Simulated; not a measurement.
Input

```yaml
crystal:
  lattice:
    - [5.0733665094, 0.0, 0.0]
    - [-2.5366832547, 4.3936642798, 0.0]
    - [0.0, 0.0, 3.0736677517]
  atoms:
    - { symbol: Mg, position: [1.0, 0.0, 0.0] }
    - { symbol: Mg, position: [0.3333333333, 0.6666666667, 0.5] }
    - { symbol: Mg, position: [0.6666666667, 0.3333333333, 0.5] }
hamiltonian:
  xc: pbesol
  pseudopotentials:
    kind: paw
    paw:
      Mg: "pseudopotentials/Mg.paw"
basis:
  ecutwfc: 420
  fft_grid_basis: typed
kpoints:
  mp_grid: { grid: [10, 10, 14], shift: [0, 0, 0] }
magnetization:
  spin_polarized: false
scf:
  occupations: { method: fermi_dirac, width: 0.1 }
output:
  write_density: true
  write_potential: true
  elf: true
  volumetric_format: npy
```

Output

```
Warning: the record states the generating functional pbe (its physics header spells it `PBE`), which answers neither for hamiltonian.xc's functional nor for the pbesol family's — results may be inconsistent (PPs are generated against a specific XC)
Engine: dft, x86_64-unknown-linux-gnu
Pseudopotentials: kind: paw
Pseudopotential: Mg, paw, valence charge 10, recommended cutoff 420 eV (normal) 
Functional definition: PBEsol
  exchange = pbesol_x
  correlation = pbesol_c
Crystal: 3 atoms, lattice volume = 68.514 Å³
Basis set: ecut = 420 eV, 1325 PW (Γ)
Bands: 19, of which v1, the nominal top of the filled ones, is band 15 counted from 1 (14 counted from 0)
Symmetry: 24 space group operations
Space group: P6/mmm (ITA 191), of the structure as read, at distance tolerance 4.1e-5 Å
k-points: 112 of 1400
Non-local potential: Mg, projectors of the file, l = 0: 3, l = 1: 2, l = 2: 1
PAW form: soft (Blöchl's): semilocal exchange-correlation on the pseudo side does not see the compensation charge
PAW frozen core: Mg, regenerated for the run's functional, and the local potential with it (the file was generated under x = pbe(κ = 0.804, μ = 0.2195149727645171), c = pbe(β = 0.06672455060314922))
PAW one-centre angular grid: Mg, 110 points (default); XC on 64 Gauss nodes
Initial density: superposition of atomic densities (neutral atoms: chi_scale 0, normalization atom), corrected by the library's trained network
Initial wavefunctions: pseudopotential atomic-orbital guess
Functional: x = pbesol(κ = 0.804, μ = 0.12345679012345678), c = pbesol(β = 0.046)
SCF iter   1: F=—  HF=-5736.004366 eV  |F-HF|=—  |Δ(HF+E_count)|=         —  Δρ=2.04e-3  dr2=1.64e-3  ethr=1.77e-3  ⟨swp⟩=5.1  Hψ=9180  notcnv=0
SCF iter   2: F=—  HF=-5736.002182 eV  |F-HF|=—  |Δ(HF+E_count)|=   2.18e-3  Δρ=9.77e-4  dr2=5.19e-4  ethr=5.47e-6  ⟨swp⟩=2.6  Hψ=4734  notcnv=0
SCF iter   3: F=—  HF=-5736.002001 eV  |F-HF|=—  |Δ(HF+E_count)|=   1.81e-4  Δρ=1.52e-4  dr2=1.30e-5  ethr=1.73e-6  ⟨swp⟩=2.0  Hψ=3703  notcnv=0
SCF iter   4: F=—  HF=-5736.002001 eV  |F-HF|=—  |Δ(HF+E_count)|=   1.22e-7  Δρ=4.30e-5  dr2=1.10e-6  ethr=4.33e-8  ⟨swp⟩=2.0  Hψ=3723  notcnv=0
iter 5 did not close the SCF: its close was put off for the readings that it lacked (scf_convergence_deferred on its scf_iter line)
SCF iter   5: F=-5736.002000 eV  HF=-5736.002000 eV  |F-HF|=2.47e-8  |Δ(HF+E_count)|=   5.79e-7  Δρ=7.98e-6  dr2=2.13e-8  ethr=3.66e-9  ⟨swp⟩=2.0  Hψ=3259  notcnv=0
SCF iter   6: F=-5736.002000 eV  HF=-5736.002000 eV  |F-HF|=1.06e-9  |Δ(HF+E_count)|=   1.43e-8  Δρ=1.06e-6  dr2=1.02e-9  ethr=7.11e-11  ⟨swp⟩=1.0  Hψ=6444  notcnv=0
SCF 1 converged in 6 iterations: F = -5736.002000 eV  dr2 = 1.02e-9
SCF converged after 6 iterations
Free energy (F): -5736.002000 eV
Harris-Foulkes:  -5736.002000 eV  (|F-HF|=1.06e-9)
Internal energy: -5735.961722 eV  (E = F + TS)
E sigma→0 (E₀):  -5735.981861 eV
Entropy (-TS):   -0.040278 eV (-13.426 meV/atom)
Fermi energy:    5.679886 eV
--- Per-component energies (eV) ---
  E_band       = -1068.013861
  E_kinetic    = 224.711818
  E_local      = -4861.212550  (includes V_loc(G=0)·N_el)
  E_nonlocal   = 289.272480
  E_hartree    = 1734.758405
  E_xc         = -84.375568
  E_vxc        = -109.392193  (∫ρ·V_xc dr)
  E_paw        = -843.944231  (= ΣΔE_a)
  E_vpaw       = -80.908992  (= ΣTr[D̂ρ^β])
  E_aug_tail   = -0.000005  (compensation charges beyond the density's cutoff)
  E_ewald      = -2195.348658
  E_core_change = 0.176587  (= ΣΔE_core)
  E_smearing   = -0.040278  (= −TS)
  E_closure    = 0.000000  (closes the sum)
  Σ components = -5736.002000   (vs F -5736.002000, Δ=0.00e0)
--- Band table (eV; the first three rows and the last of 112) ---
  k-point 0: bands = ["-70.0487", "-70.0117", "-70.0068", "-36.9913", "-36.9913", "-36.9760", "-36.9659", "-36.9659", "-36.9433", "-36.9381", "-36.9354", "-36.9354", "-1.3030", "5.8860", "5.8860", "5.9390", "5.9390", "7.0114", "7.0730"]
  k-point 1: bands = ["-70.0486", "-70.0116", "-70.0067", "-36.9912", "-36.9912", "-36.9772", "-36.9658", "-36.9658", "-36.9446", "-36.9393", "-36.9353", "-36.9353", "-1.2213", "5.9602", "5.9602", "6.0134", "6.0134", "7.0753", "7.1499"]
  k-point 2: bands = ["-70.0484", "-70.0114", "-70.0065", "-36.9907", "-36.9907", "-36.9807", "-36.9655", "-36.9655", "-36.9483", "-36.9428", "-36.9352", "-36.9352", "-0.9768", "6.1829", "6.1829", "6.2367", "6.2367", "7.2383", "7.3779"]
  k-point 111: bands = ["-70.0470", "-70.0079", "-70.0073", "-37.0026", "-36.9893", "-36.9887", "-36.9653", "-36.9650", "-36.9649", "-36.9511", "-36.9467", "-36.9315", "4.4090", "4.6641", "5.1776", "5.2611", "5.4546", "5.8251", "11.2278"]
```

Run time: the run behind this (3 atoms in its input) took 3.2 s of wall time on 2 threads of AMD EPYC 7R43 (Zen 3). The host was shared, and the program was a development build.
